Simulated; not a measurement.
# InGa₃As₄ and its competing phases

The calculation used DFT PBE, scalar-relativistic, plane waves, PAW. Settings: cutoff 420 eV, Γ-centred meshes spaced at most about 0.3 Å⁻¹, and about 0.25 Å⁻¹ or finer for metals (2π included), Gaussian smearing. No spin polarisation.

Energies over the elements count from the elements' standard structures at the same level, with no fitted energy shifts.

These are static total energies at zero pressure. For metals, differences of a few meV/atom aren't resolved. The reference form of As is held partly by dispersion forces, which this level lacks.

The competitors are the elements and 9 reference phases of this chemical system (from databases or known types, among them Ga3As, GaAs, In2GaAs3, In3As, In3Ga, InAs, InGa, InGa3), relaxed at the same level; other known phases may be missing.

The candidate was reached from: In and Ga ordered on zinc blende sites.

```
In Ga As
1.0
     4.13409    0.00000    0.00000
     0.00000    4.13409    0.00000
     0.00000    0.00000   11.76055
In Ga As
1 3 4
Direct
  0.50000 0.50000 0.00000
  0.00000 0.00000 0.74095
  0.00000 0.00000 0.25905
  0.50000 0.50000 0.50000
  0.50000 0.00000 0.13971
  0.00000 0.50000 0.37959
  0.50000 0.00000 0.62041
  0.00000 0.50000 0.86029
```

Task: Is it stable, and against what?

Result: Not stable. Its formation energy is -0.310 eV/atom. The lowest competing mixture at this composition is this:

| phase | space group | source | share of atoms | ΔE_f (eV/atom) |
| --- | --- | --- | --- | --- |
| GaAs | F-43m (No. 216) | COD | 0.7500 | -0.352 |
| InAs | F-43m (No. 216) | COD | 0.2500 | -0.244 |

The mixture lies at -0.325 eV/atom, and the candidate lies 15 meV/atom above it. The candidate matches no cell in the subsets of the Crystallography Open Database and the Materials Project at hand. Such a margin is small enough for a metastable phase. Checks: no imaginary mode at Γ (other wave vectors untested).
